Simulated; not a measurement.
Coordination and ¹⁸¹Ta quadrupole coupling in Ta5Si3 under strain

Cell: a structure deposited in the COD, relaxed with PBE at fixed cell and then changed (z stretched by 2 %, ions relaxed).

```cif
data_structure
_symmetry_space_group_name_H-M 'P 1'
_symmetry_Int_Tables_number 1
_cell_length_a 7.6093
_cell_length_b 7.6093
_cell_length_c 7.6093
_cell_angle_alpha 129.290
_cell_angle_beta 129.290
_cell_angle_gamma 74.544
_cell_volume 257.17
loop_
_atom_site_label
_atom_site_type_symbol
_atom_site_fract_x
_atom_site_fract_y
_atom_site_fract_z
_atom_site_occupancy
Ta1 Ta 0.81530 0.31530 0.82956 1
Ta2 Ta 0.31530 0.48575 0.50000 1
Ta3 Ta 0.48575 0.98575 0.17044 1
Ta4 Ta 0.98575 0.81530 0.50000 1
Ta5 Ta 0.68470 0.51425 0.50000 1
Ta6 Ta 0.18470 0.68470 0.17044 1
Ta7 Ta 0.01425 0.18470 0.50000 1
Ta8 Ta 0.51425 0.01425 0.82956 1
Ta9 Ta 0.00000 0.00000 0.00000 1
Ta10 Ta 0.50000 0.50000 0.00000 1
Si11 Si 0.25000 0.25000 0.00000 1
Si12 Si 0.75000 0.75000 0.00000 1
Si13 Si 0.86982 0.36982 0.23964 1
Si14 Si 0.36982 0.13018 0.50000 1
Si15 Si 0.13018 0.63018 0.76036 1
Si16 Si 0.63018 0.86982 0.50000 1
```

Atom numbers follow the list; atoms alike are taken as one site, whose name carries the number of the first.

Computed with an electronic-structure code: DFT, PBE, plane waves and PAW, scalar-relativistic, 420 eV cutoff, Γ-centred 8×8×8 k-points, Fermi–Dirac smearing 0.05 eV.

Q(¹⁸¹Ta) = 3170 mb.

Problem. Order the Ta environments from the weakest to the strongest quadrupole coupling.
A. Ta1: 5 Si at 2.63–2.72 Å, 6 Ta at 2.88–3.23 Å; also 5 Ta at 3.44–3.65 Å
B. Ta9: 6 Si at 2.56–3.03 Å, 8 Ta at 3.04 Å

Solution. A (625 MHz, η = 0.73), B (1168 MHz, η = 0.00).

An axis of threefold or higher order runs through Ta9, so V_zz lies along it and η is zero.

With no gap above 0.1 eV, as in a metal, the gradients converge slowly in k; expect changes of a tenth or more on a denser mesh. Without spin–orbit coupling the gradients at and beside Ta can be off by some per cent, at some sites by more. With these PAW files V_zz is typically within 2 to 3 % of all-electron values, but misses above 10 % occur on Ta.

The run behind this (16 atoms in its input) took 55 s on 4 threads of Intel Xeon Platinum 8488C (Sapphire Rapids), with a peak memory of 1.7 GiB. The command was `dft run input.yaml --threads 4 --pin off --max-ram 8192MiB --backend cpu --events-out ev --progress --plain --runs-dir out`. The host was shared, so the time is rough. The program was a development build.
